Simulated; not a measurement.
ZnSnP2 as one 4-atom ordering (R3m) on the zincblende lattice, relaxed with r2SCAN. Space group R3m (No. 160), trigonal; a = 4.002 Å, c = 19.589 Å in the conventional setting, 22.64 Å³ an atom. Zn is surrounded by 4 P at 2.36–2.48 Å; Sn is surrounded by 4 P at 2.46–2.57 Å; P is surrounded by 3 Zn at 2.36 Å and 1 Sn at 2.46 Å; P is surrounded by 1 Zn at 2.48 Å and 3 Sn at 2.57 Å.

```cif
data_structure
_symmetry_space_group_name_H-M 'R3m:H'
_symmetry_Int_Tables_number 160
_cell_length_a 4.0019
_cell_length_b 4.0019
_cell_length_c 19.5889
_cell_angle_alpha 90.000
_cell_angle_beta 90.000
_cell_angle_gamma 120.000
_cell_volume 271.69
loop_
_atom_site_label
_atom_site_type_symbol
_atom_site_symmetry_multiplicity
_atom_site_Wyckoff_symbol
_atom_site_fract_x
_atom_site_fract_y
_atom_site_fract_z
_atom_site_occupancy
Zn1 Zn 3 a 0.00000 0.00000 0.00884 1
Sn1 Sn 3 a 0.33333 0.66667 0.15881 1
P1 P 3 a 0.33333 0.66667 0.03333 1
P2 P 3 a 0.66667 0.33333 0.21568 1
```

The questions ask for values computed with a plane-wave code on this geometry. No magnetic order. The prototype was imposed, so other structures may be more stable.

Given (8×8×8 mesh): PBE gives no gap: the lowest nominally empty band dips 0.01 eV below the top of the last filled one (its bottom at Γ–T (0.10 of the way from Γ), the top at Γ), so the cell is a metal or semimetal at this level.

(1) Estimate the gap with LDA on 8×8×8.

(2) How does the gap change from PBE to r2SCAN (8×8×8)?

(3) What do these levels agree on?

Answers

(1) LDA gives no gap: the lowest nominally empty band dips 0.01 eV below the top of the last filled one (its bottom at Γ–T (0.10 of the way from Γ), the top at Γ), so the cell is a metal or semimetal at this level.

(2) The r2SCAN gap is direct at Γ: 0.11 eV.

(3) The levels disagree on the kind of gap: direct with r2SCAN; no gap with LDA, PBE.

Where an edge lies off the special points, it is a point of the mesh or the k point where a search put PBE's edge or least direct gap, reused for the other functionals, whose own edges may lie a little apart.

Time and hardware: 6 timed runs behind this (inputs of 4 atoms) took 16 s to 1.7 min of wall time each (median 72 s), on 2 threads of Arm Neoverse N1. Of these: LDA single point, 16 s; PBE band structure, 22 s; r2SCAN single point, 44 s; PBE relaxation, 1.7 min; r2SCAN relaxation, 1.7 min. Launch command: `dft run input.yaml --threads 2 --pin off --max-ram 2211MiB --backend cpu --events-out ev --progress --plain --runs-dir out`. This isn't a like-for-like benchmark. The hosts were shared with other jobs. The program was a development build.
